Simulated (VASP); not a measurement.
## A VASP 6.6.1 single-point calculation on SrZrN₂

INCAR

```
NELM = 84
LWAVE = .FALSE.
NBANDS = 24
ISIF = 2
EDIFF = 1E-7
IBRION = -1
LASPH = .TRUE.
NSW = 0
MAGMOM = 0.5 0.5 0.5 0.5
ISMEAR = -1
ISPIN = 2
GGA = PE
LREAL = .FALSE.
PREC = Accurate
ENCUT = 520
SIGMA = 0.02
LCHARG = .FALSE.
NELECT = 31.9
```

KPOINTS

```
KPOINTS created by Atomic Simulation Environment
0
Gamma
8 8 8
0 0 0
```

POSCAR

```
Sr Zr N
 1.0000000000000000
     1.6864794299337513    0.9736893528383836    5.9167005262091825
    -1.6864794299337513    0.9736893528383836    5.9167005262091825
    -0.0000000000000000   -1.9473787057266694    5.9167005262009713
 Sr  Zr  N
   1   1   2
Cartesian
  1.6864794299337513  0.9736893528383836  5.9167005262091825
 -0.0000000000000000 -0.0000000000249510  8.8750507893096682
  0.0000000000000000 -0.0000000000116502  4.1439819473061466
 -0.0000000000000001 -0.0000000000382519 13.6061196313131898
```

The recommended PBE PAW datasets give the neutral cell 32 valence electrons.

Command

```
mpirun -np 1 vasp_std
```

OSZICAR

```
N       E                     dE             d eps       ncg     rms          rms(c)
DAV:   1     0.218337562236E+03    0.21834E+03   -0.16727E+04  6240   0.129E+03
DAV:   2    -0.236599437645E+02   -0.24200E+03   -0.22529E+03  7800   0.336E+02
DAV:   3    -0.388647875617E+02   -0.15205E+02   -0.15066E+02 10432   0.741E+01
DAV:   4    -0.394778474164E+02   -0.61306E+00   -0.61262E+00  8072   0.119E+01
DAV:   5    -0.394859678102E+02   -0.81204E-02   -0.81200E-02  9176   0.142E+00    0.293E+01
DAV:   6    -0.328698967876E+02    0.66161E+01   -0.33131E+01  7824   0.323E+01    0.241E+01
DAV:   7    -0.327607937355E+02    0.10910E+00   -0.33664E+00  8608   0.976E+00    0.138E+01
DAV:   8    -0.327229542528E+02    0.37839E-01   -0.38439E-01  8328   0.422E+00    0.228E+00
DAV:   9    -0.327187170298E+02    0.42372E-02   -0.33267E-02  9520   0.106E+00    0.899E-01
DAV:  10    -0.327180219291E+02    0.69510E-03   -0.34307E-03  8464   0.424E-01    0.543E-01
DAV:  11    -0.327184488025E+02   -0.42687E-03   -0.21142E-03 10112   0.362E-01    0.141E-01
DAV:  12    -0.327184591736E+02   -0.10371E-04   -0.17970E-04  7912   0.919E-02    0.834E-02
DAV:  13    -0.327184716258E+02   -0.12452E-04   -0.21488E-05  8088   0.295E-02    0.273E-02
DAV:  14    -0.327184800810E+02   -0.84552E-05   -0.79149E-06  8848   0.211E-02    0.996E-03
DAV:  15    -0.327184806436E+02   -0.56258E-06   -0.16340E-06  7944   0.996E-03    0.382E-03
DAV:  16    -0.327184806643E+02   -0.20787E-07   -0.33703E-07  7704   0.398E-03
   1 F= -.32718481E+02 E0= -.32717729E+02  d E =-.150396E-02  mag=     0.0000
```

Standard output (part)

```
POSCAR found type information on POSCAR SrZrN
 POSCAR found :  3 types and       4 ions
 LDA part: xc-table for (Slater+PW92), standard interpolation
 POSCAR, INCAR and KPOINTS ok, starting setup
 WAVECAR not read
 entering main loop
 the old and the new charge density differ
    0.293E+01
```

It converged. Results: pressure -0.4 GPa; largest force 0.04 eV/Å; magnetic moment of the cell 0.00 μB.

The cell is charged and sits in a uniform background.

On sound settings PBE gives a gap of 0.27 eV on its mesh and a pressure of 1.8 GPa for the intended cell.

The run took about 9.3 min on one core of a shared host (Intel Xeon Platinum 8488C) and held 0.5 GiB at most.
